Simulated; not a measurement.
TiAs in the zincblende structure

The computed numbers are results of PBE, scalar-relativistic (no spin polarisation) in a plane-wave PAW code at 420 eV, 12×12×12 k-mesh, Gaussian smearing of 0.05 eV. The datasets are the program's generated set soft_2.

```xyz
2
Lattice="0.0000 2.8808 2.8808 2.8808 0.0000 2.8808 2.8808 2.8808 0.0000" Properties=species:S:1:pos:R:3 pbc="T T T"
Ti    0.0000    0.0000    0.0000
As    1.4404    1.4404    1.4404
```

The cell came from substitution into a structure type; no database entry of this phase was matched, which doesn't show that none exists.

The cell above was scaled in volume, its shape and atoms being fixed by the lattice's symmetry. Energies are counted from the cell above.

Cell and atoms are those of this level's equilibrium.

```json
{"V (Å³/atom)": "22.59", "ΔE (meV/atom)": "18.5", "P (GPa)": "4.7"}
{"V (Å³/atom)": "22.95", "ΔE (meV/atom)": "9.5", "P (GPa)": "3.3"}
{"V (Å³/atom)": "23.43", "ΔE (meV/atom)": "2.3", "P (GPa)": "1.6"}
{"V (Å³/atom)": "23.91", "ΔE (meV/atom)": "0.0", "P (GPa)": "0.0"}
{"V (Å³/atom)": "24.39", "ΔE (meV/atom)": "2.1", "P (GPa)": "-1.4"}
{"V (Å³/atom)": "24.86", "ΔE (meV/atom)": "8.2", "P (GPa)": "-2.7"}
{"V (Å³/atom)": "25.58", "ΔE (meV/atom)": "24.1", "P (GPa)": "-4.3"}
{"V (Å³/atom)": "26.30", "ΔE (meV/atom)": "46.9", "P (GPa)": "-5.8"}
```

(1) What do the points give for the equilibrium volume, the bulk modulus and its pressure derivative (third-order Birch–Murnaghan)?

Answer:

(1) V0 = 23.91 Å³/atom, B0 = 74 GPa, B0′ = 4.1.

B0·V0 = 74.1 GPa × 23.91 Å³ = 11.06 eV/atom sets the scale: near the minimum ΔE ≈ ½ B0 V0 x², with x = V/V0 − 1, and a pressure of 0.7 GPa squeezes the volume by about 1 %. At the ends of the curve: x = −5.5 % predicts 16.8 meV/atom and the run gives 18.5; x = +10.0 % predicts 55.1 meV/atom and the run gives 46.9. The lopsidedness is anharmonic: atoms resist being pushed together more than being pulled apart.

The cell is a metal with an odd number of electrons, and spin polarisation wasn't tried.

Cost: 8 of the runs behind this (PBE single point; inputs of 2 atoms) needed 2.8 to 25 s of wall time each (median 2.9 s), on 2 threads of Arm Neoverse V2. Launch command: `dft run input.yaml --threads 2 --pin off --max-ram 2662MiB --backend cpu --events-out ev --progress --plain --runs-dir out`. The hosts were shared, and the program was a development build.
